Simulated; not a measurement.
**Is this CdO structure a true minimum?**

The structure comes from a generated guess, relaxed at this level; another structure or a mixture of phases may lie lower.

These are results of an electronic-structure code, DFT PBE, scalar-relativistic, plane waves, PAW, not measurements. Plane waves to 420 eV, a k mesh through Γ of 12×12×4 on the computed 8-atom cell and Gaussian smearing (0.10 eV); no spin polarisation.

The cell below (8 atoms, space group P6_3mc (No. 186)) is relaxed within its symmetry.

```cif
data_structure
_symmetry_space_group_name_H-M 'P 1'
_symmetry_Int_Tables_number 1
_cell_length_a 3.6460
_cell_length_b 3.6460
_cell_length_c 11.7559
_cell_angle_alpha 90.000
_cell_angle_beta 90.000
_cell_angle_gamma 120.000
_cell_volume 135.34
loop_
_atom_site_label
_atom_site_type_symbol
_atom_site_fract_x
_atom_site_fract_y
_atom_site_fract_z
_atom_site_occupancy
Cd1 Cd 0.66667 0.33333 0.84467 1
Cd2 Cd 0.33333 0.66667 0.34467 1
Cd3 Cd 0.00000 0.00000 0.59494 1
Cd4 Cd 0.00000 0.00000 0.09494 1
O1 O 0.66667 0.33333 0.65542 1
O2 O 0.33333 0.66667 0.15542 1
O3 O 0.00000 0.00000 0.40497 1
O4 O 0.00000 0.00000 0.90497 1
```

For the test it was strained at random (σ = 1.5 % a component), the atoms were moved at random (σ = 0.10 Å), and all was relaxed again on a coarse 6×6×2 mesh (in the run’s order of axes) with 0.20 eV smearing, with no symmetry imposed.

Question: Does it come back?

Answer: It returns, within 1 meV/atom of the unmoved cell on that mesh and with the same symmetry when read at 0.1 Å (Cm at 0.01 Å, so small strains and shifts remain). So it is stable against the distortions that fit this cell and that this random move excites. Modes that don't fit the cell aren't tested.

Wall times with 8 atoms in the input, where recorded: PBE single point, 3.7 s; PBE cell relaxation (2 runs), 44 to 95 s each. They ran on one thread of Intel Xeon 6975P-C (Granite Rapids). Launch command: `dft run input.yaml --threads 1 --pin off --max-ram 2560MiB --backend cpu --events-out ev --progress --plain --runs-dir out`. This isn't a like-for-like benchmark. The hosts were shared with other jobs. The program was a development build.
